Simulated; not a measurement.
All cells: G0W0@PBE, plasmon-pole screening, hard PAW set made for 700 eV; response cutoff 200 eV, empty bands to 200 eV, primitive cells on a 4×4×4 mesh, the pole fitted at a frequency of each cell's own, no spin-orbit coupling. Band edges are those of the mesh. The mesh is coarse, the sums aren't at the basis limit and many cells are compressed or hypothetical, so the values aren't those of the ambient crystals.

Q: Which cell has the G0W0 correction to the gap between the Kohn-Sham band edges equal to 0.90 eV?
A. OsO₂ (Fm-3m), 3 atoms, 9.5 Å³ an atom
B. HgF2 (Fm-3m), 3 atoms, 13.9 Å³ an atom
C. TlCl (Pm-3m), 2 atoms, 27.4 Å³ an atom
D. LiH (Fm-3m), 2 atoms, 8.5 Å³ an atom
E. Li₂O (Fm-3m), 3 atoms, 7.4 Å³ an atom

A: A. The others: TlCl 1.11 eV, LiH 1.75 eV, Li2O 2.33 eV, HgF2 1.86 eV.

Model cells at fixed atoms, which needn't be the relaxed known crystals. OsO2: open d or f shells are treated without spin polarisation, so the state needn't be the lowest.
